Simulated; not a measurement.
## Pressure against volume: HfSi

```cif
data_structure
_symmetry_space_group_name_H-M 'F-43m'
_symmetry_Int_Tables_number 216
_cell_length_a 6.0578
_cell_length_b 6.0578
_cell_length_c 6.0578
_cell_angle_alpha 90.000
_cell_angle_beta 90.000
_cell_angle_gamma 90.000
_cell_volume 222.30
loop_
_atom_site_label
_atom_site_type_symbol
_atom_site_symmetry_multiplicity
_atom_site_Wyckoff_symbol
_atom_site_fract_x
_atom_site_fract_y
_atom_site_fract_z
_atom_site_occupancy
Hf1 Hf 4 a 0.00000 0.00000 0.00000 1
Si1 Si 4 d 0.25000 0.25000 0.75000 1
```

The runs use the primitive cell with vectors (0.000, 3.029, 3.029), (3.029, 0.000, 3.029), (3.029, 3.029, 0.000) Å, to which the k mesh refers.

Symmetry: F-43m, No. 216, cubic system. The conventional cell has a = 6.058 Å, b = 6.058 Å, c = 6.058 Å, α = 90.00°, β = 90.00°, γ = 90.00°. Hf (site symmetry -43m) is surrounded by 4 Si at 2.62 Å. Si (site symmetry -43m) is surrounded by 4 Hf at 2.62 Å.

The structure comes from a relaxation in the same program, started in the zincblende type, and has space group F-43m. Whether it is a known phase or the ground state wasn't checked.

No spin–orbit coupling, which matters for the heavy atoms here.

Methods: DFT, PBE, all-electron LAPW, scalar-relativistic; DFT, PBE, PAW with the program's default frozen-core files, scalar-relativistic.

For LAPW: a Γ-centred 12×12×12 k mesh, Fermi–Dirac smearing of 0.05 eV, basis error target 0.25 meV/atom, no spin polarisation. PAW takes a cutoff of 420 eV at this cell. The runs share mesh, smearing and spin set-up. Plane-wave (PAW) pressures include the program's estimate of the Pulay term.

The cell above is scaled evenly, with fractional coordinates and shape held.

| V/V(cell) | V (Å³/atom) | P, LAPW (GPa) | P, PAW (GPa) | free energy over the lowest listed, PAW (meV/atom) |
| --- | --- | --- | --- | --- |
| 0.9600 | 26.676 | 2.78 | 2.81 | 9.4 |
| 0.9800 | 27.232 | 1.31 | 1.34 | 2.3 |
| 1.0000 | 27.788 | -0.03 | -0.01 | 0.0 |
| 1.0200 | 28.344 | -1.27 | -1.24 | 2.2 |
| 1.0400 | 28.899 | -2.40 | -2.38 | 8.5 |

Task: What do Birch–Murnaghan fits to the pressures give?

Result: LAPW: V0 = 27.77 Å³/atom, B0 = 65 GPa, B0′ = 3.3; PAW: V0 = 27.78 Å³/atom, B0 = 65 GPa, B0′ = 3.3.

PAW's V0 lies 0.04 % from the all-electron value and its B0 0.0 %. Symmetry fixes shape and coordinates here, so this is the relaxed modulus.

Time and hardware: 10 timed runs behind this (inputs of 2 atoms) took 6.8 to 51 s of wall time each (median 34 s), on one thread (processor not recorded). The program was a development build.
